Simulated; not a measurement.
## A trial form of Si₃As₂

Level of theory: DFT PBE, scalar-relativistic, plane waves, PAW. Cutoff 420 eV, Gaussian smearing, Γ-centred meshes. Cell and atoms relax first on a coarse mesh, the cell is then made exact in the group found at 0.06 to 0.08 Å, and last on a converged mesh; the steps can't lower the symmetry of their start. No spin polarisation.

The guess for Si₃As₂ was proposed by analogy with related compounds (P-3m1, No. 164). Its size is a guess.

```xyz
10
Lattice="3.7600 0.0000 0.0000 -1.8800 3.2563 0.0000 0.0000 0.0000 17.0000" Properties=species:S:1:pos:R:3 pbc="T T T"
Si    0.0000    2.1708    8.8995
Si    1.8800    1.0854    8.1005
Si    1.8800    1.0854    5.7460
Si    0.0000    2.1708   11.2540
Si    0.0000    0.0000    1.1730
Si    0.0000    0.0000   15.8270
As    0.0000    0.0000   12.2740
As    0.0000    0.0000    4.7260
As    0.0000    2.1708    2.1930
As    1.8800    1.0854   14.8070
```

The zero of energy is the elements' standard structures at the same level; no fitted shifts are applied.

**Question.** Which structure results?

**Answer.** The symmetry stays P-3m1 (No. 164). The volume per atom grows by 18.9 %, from 20.8 to 24.7 Å³. The shortest distance goes from 2.31 Å (Si–Si) to 2.32 Å (Si–Si). The ratio c/a of the conventional cell changes by a factor of 1.21. Conventional cell: a = 3.742 Å, c = 20.403 Å. Around Si on its first site lie 4 Si at 2.32–2.35 Å; Si on its second site has 1 Si at 2.35 Å and 3 As at 2.42 Å; Si on its third site has 1 Si at 2.34 Å and 3 As at 2.41 Å; around As on its first site lie 3 Si at 2.42 Å; around As on its second site lie 3 Si at 2.41 Å.

```
CELL_PARAMETERS angstrom
3.74212 0.00000 0.00000
-1.87106 3.24077 0.00000
0.00000 0.00000 20.40304
ATOMIC_POSITIONS crystal
Si 0.33333 0.66667 0.52057
Si 0.66667 0.33333 0.47943
Si 0.66667 0.33333 0.36419
Si 0.33333 0.66667 0.63581
Si 0.00000 0.00000 0.05728
Si 0.00000 0.00000 0.94272
As 0.00000 0.00000 0.68887
As 0.00000 0.00000 0.31113
As 0.33333 0.66667 0.11009
As 0.66667 0.33333 0.88991
```

**Question.** Give its energy and gap.

**Answer.** The formation energy is −0.051 eV/atom. The gap on the 12×12×2 mesh of the 10-atom cell is 0.88 eV.

Whether it is stable depends on the other phases of the system, which aren't compared here.

The last run used Gaussian smearing of 0.02 eV. No dispersion correction is applied, so the spacing and binding between layers, chains or molecules are poorly described. Kohn–Sham gaps at this level usually fall short of measured ones. The reference form of As is held partly by dispersion forces, which this level lacks. A later test with randomly moved atoms came back to the same energy, though modes that don't fit the test's cell weren't probed.

Cost: 3 of the runs behind this (PBE cell relaxation; inputs of 10 atoms) took 34 s to 5.8 min of wall time each, on one thread of Intel Xeon Platinum 8259CL (Skylake/Cascade Lake). Launch command: `dft run input.yaml --threads 1 --pin off --max-ram 2560MiB --backend cpu --events-out ev --progress --plain --runs-dir out`. The hosts were shared, so the times are rough. The program was a development build.
